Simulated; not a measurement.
A relaxation computed with an electronic-structure code, from input to last step.

```yaml
crystal:
  lattice:
    - [4.870611423, 0.0, 0.0]
    - [0.0, 4.870611423, 0.0]
    - [0.0, 0.0, 4.870611423]
  atoms:
    - { symbol: Co, position: [0.0, 0.0, 0.0] }
    - { symbol: Co, position: [0.5, 0.5, 0.5] }
    - { symbol: P, position: [0.0, 0.5, 0.25] }
    - { symbol: P, position: [0.0, 0.5, 0.75] }
    - { symbol: P, position: [0.25, 0.0, 0.5] }
    - { symbol: P, position: [0.75, 0.0, 0.5] }
    - { symbol: P, position: [0.5, 0.75, 0.0] }
    - { symbol: P, position: [0.5, 0.25, 0.0] }
basis:
  ecutwfc: 420
kpoints:
  mp_grid: { grid: [4, 4, 4] }
hamiltonian:
  xc: pbe
scf:
  occupations: { method: gaussian, width: 0.1 }
  lower_state_search: "off"
output:
  forces: true
  stress: true
  eigenvalues: true
relax:
  adjacent_minimum: "off"
  f_tol: 0.04
  max_steps: 70
  cell: { stress_tol: 0.4 }
```

```bash
dft run input.yaml --threads 1 --pin off --max-ram 2560MiB --backend cpu --events-out ev --progress --plain --runs-dir out
```

Method: DFT PBE, scalar-relativistic, plane waves, PAW.

Of 4 frames 4 are shown, positions in Å and forces in eV/Å; the SCF threshold varies from step to step. Steps run on the plane waves of an earlier cell, with a Pulay correction in the pressure. The basis is chosen afresh for the last frame, the zero of the energies, and at times for earlier ones too; energy and pressure step there, also at an unchanged geometry.

```xyz
8
Lattice="4.8706 0.0000 0.0000 0.0000 4.8706 0.0000 0.0000 0.0000 4.8706" Properties=species:S:1:pos:R:3:forces:R:3 pbc="T T T" step=1 free_energy_over_end_meV_per_atom=39.39 pressure_GPa=-9.32
Co    0.0000    0.0000    0.0000    0.0000    0.0000    0.0000
Co    2.4353    2.4353    2.4353    0.0000    0.0000    0.0000
P     0.0000    2.4353    1.2177    0.0000    0.0000    0.0000
P     0.0000    2.4353    3.6530    0.0000    0.0000    0.0000
P     1.2177    0.0000    2.4353    0.0000    0.0000    0.0000
P     3.6530    0.0000    2.4353    0.0000    0.0000    0.0000
P     2.4353    3.6530    0.0000    0.0000    0.0000    0.0000
P     2.4353    1.2177    0.0000    0.0000    0.0000    0.0000
8
Lattice="4.7458 0.0000 0.0000 0.0000 4.7458 0.0000 0.0000 0.0000 4.7458" Properties=species:S:1:pos:R:3:forces:R:3 pbc="T T T" step=2 free_energy_over_end_meV_per_atom=0.53 pressure_GPa=-1.51
Co    0.0000    0.0000    0.0000    0.0000    0.0000    0.0000
Co    2.3729    2.3729    2.3729    0.0000    0.0000    0.0000
P     0.0000    2.3729    1.1865    0.0000    0.0000    0.0000
P     0.0000    2.3729    3.5594    0.0000    0.0000    0.0000
P     1.1865    0.0000    2.3729    0.0000    0.0000    0.0000
P     3.5594    0.0000    2.3729    0.0000    0.0000    0.0000
P     2.3729    3.5594    0.0000    0.0000    0.0000    0.0000
P     2.3729    1.1865    0.0000    0.0000    0.0000    0.0000
8
Lattice="4.7231 0.0000 0.0000 0.0000 4.7231 0.0000 0.0000 0.0000 4.7231" Properties=species:S:1:pos:R:3:forces:R:3 pbc="T T T" step=3 free_energy_over_end_meV_per_atom=-0.29 pressure_GPa=0.25
Co    0.0000    0.0000    0.0000    0.0000    0.0000    0.0000
Co    2.3616    2.3616    2.3616    0.0000    0.0000    0.0000
P     0.0000    2.3616    1.1808    0.0000    0.0000    0.0000
P     0.0000    2.3616    3.5424    0.0000    0.0000    0.0000
P     1.1808    0.0000    2.3616    0.0000    0.0000    0.0000
P     3.5424    0.0000    2.3616    0.0000    0.0000    0.0000
P     2.3616    3.5424    0.0000    0.0000    0.0000    0.0000
P     2.3616    1.1808    0.0000    0.0000    0.0000    0.0000
8
Lattice="4.7231 0.0000 0.0000 0.0000 4.7231 0.0000 0.0000 0.0000 4.7231" Properties=species:S:1:pos:R:3:forces:R:3 pbc="T T T" step=4 free_energy_over_end_meV_per_atom=0.00 pressure_GPa=0.24
Co    0.0000    0.0000    0.0000    0.0000    0.0000    0.0000
Co    2.3616    2.3616    2.3616    0.0000    0.0000    0.0000
P     0.0000    2.3616    1.1808    0.0000    0.0000    0.0000
P     0.0000    2.3616    3.5424    0.0000    0.0000    0.0000
P     1.1808    0.0000    2.3616    0.0000    0.0000    0.0000
P     3.5424    0.0000    2.3616    0.0000    0.0000    0.0000
P     2.3616    3.5424    0.0000    0.0000    0.0000    0.0000
P     2.3616    1.1808    0.0000    0.0000    0.0000    0.0000
```

The start puts this composition into another compound's structure type, which needn't suit it. At the end the space group is Pm-3n (tolerance 0.05 Å).

The run took 14 s on 1 thread of Intel(R) Xeon(R) Platinum 8259CL CPU @ 2.50GHz (Skylake/Cascade Lake), with other jobs on the host, peak memory 0.44 GiB.

The k mesh is coarse. Spin polarisation was left out, and a magnetic state may lie lower.